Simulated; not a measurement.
The system is TaTe.

```xyz
2
Lattice="3.6169 0.0000 0.0000 0.0000 3.6169 0.0000 0.0000 0.0000 3.6169" Properties=species:S:1:pos:R:3 pbc="T T T"
Ta    0.0000    0.0000    0.0000
Te    1.8085    1.8085    1.8085
```

The cell was built by a generator and needn't be a form met in nature.

Base run:

```yaml
Program: an electronic-structure code
Functional: r2SCAN
Potentials_or_basis: built-in PAW
Cutoff: "500 eV (not typed: the program's choice for these potentials)"
k_mesh: 7 × 7 × 7
Occupations: fermi-dirac, width 0.05 eV
Spin: no spin polarisation
```

Its results: band gap on the k mesh none (metal or under the smearing width); pressure -18.2 GPa.

The run is repeated on the same cell with these changes: functional from r2SCAN to PBE; cutoff from 500 eV (not typed: the program's choice for these potentials) to 420 eV (not typed: the program's choice for these potentials); occupations from fermi-dirac, width 0.05 eV to gaussian, width 0.012 eV. What comes out?

Band gap on the k mesh none (metal or under the smearing width); pressure -16.5 GPa.

Caveats: so large a pressure means that the cell lies far from this level's equilibrium, or that cutoff or potentials fall short; spin-orbit coupling is left out, which moves the levels of the heavy elements (some runs); the PAW data sets come from PBE, with cores solved anew for the run's functional, which leaves a small shift of forces and pressure (some runs).

Wall time of the runs with 2 atoms in the input: PBE single point, 1.1 s; r2SCAN band structure, 4.5 s. They ran on 2 threads of Intel Xeon at 2.7 GHz. Launch command: `dft run input.yaml --threads 2 --pin off --max-ram 5632MiB --backend cpu --events-out ev --progress --plain --runs-dir out`. This isn't a like-for-like benchmark. The hosts were shared, and the program was a development build.
